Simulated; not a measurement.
## YPtBr: from a trial structure to a relaxed crystal

The calculation used an electronic-structure code, DFT PBE, scalar-relativistic, plane waves, PAW. Cutoff 420 eV, Γ-centred k mesh, Gaussian smearing, no spin polarisation in the final step.

YPtBr was placed on the sites of a reported KLiTe cell (P4/nmm, No. 129), with Pt in place of K, Y in place of Li, Br in place of Te, at a guessed volume.

```
CELL_PARAMETERS angstrom
4.53260 0.00000 0.00000
0.00000 4.53260 0.00000
0.00000 0.00000 7.22837
ATOMIC_POSITIONS crystal
Y 0.00000 0.00000 0.00000
Y 0.50000 0.50000 0.00000
Pt 0.50000 0.00000 0.67000
Pt 0.00000 0.50000 0.33000
Br 0.50000 0.00000 0.20560
Br 0.00000 0.50000 0.79440
```

Cell and atoms relax at zero pressure; the relaxation can't lower the symmetry of the start. After a coarse first stage the cell is made exact in the group found at 0.06 Å.

The zero of energy is the elements' standard structures at the same level; no fitted shifts are applied.

(1) Which crystal results?

(2) What are its volume, energy, density and gap?

Answers

(1) It keeps P4/nmm (No. 129), but not the shape of the type it started on. The result has the matlockite structure. Conventional cell: a = 4.878 Å, c = 6.681 Å. Y is coordinated by 4 Pt at 2.84 Å, 4 Br at 3.27 Å and 4 Y at 3.45 Å; around Pt lie 4 Y at 2.84 Å, 1 Br at 3.05 Å and 5 Br at 3.52–3.63 Å; Br is coordinated by 1 Pt at 3.05 Å, 4 Y at 3.27 Å and 5 Pt at 3.52–3.63 Å (next Br at 4.16 Å).

```
Y Pt Br
1.0
     4.87763    0.00000    0.00000
     0.00000    4.87763    0.00000
     0.00000    0.00000    6.68093
Y Pt Br
2 2 2
Direct
  0.00000 0.00000 0.00000
  0.50000 0.50000 0.00000
  0.50000 0.00000 0.78275
  0.00000 0.50000 0.21725
  0.50000 0.00000 0.32579
  0.00000 0.50000 0.67421
```

(2) The volume per atom is 26.49 Å³, the density is 7.60 g/cm³ and the energy over the elements is -1.039 eV/atom. The gap on the 6×6×4 mesh is 1.35 eV.

The final run used a 6×6×4 mesh on its 6-atom cell and 0.02 eV smearing. Spin–orbit coupling is left out. Symmetry constrained the relaxation, so the result can be a saddle point.

Cost: 3 runs of about 1.9 core-minutes in all, on Arm Neoverse V2 (shared hosts).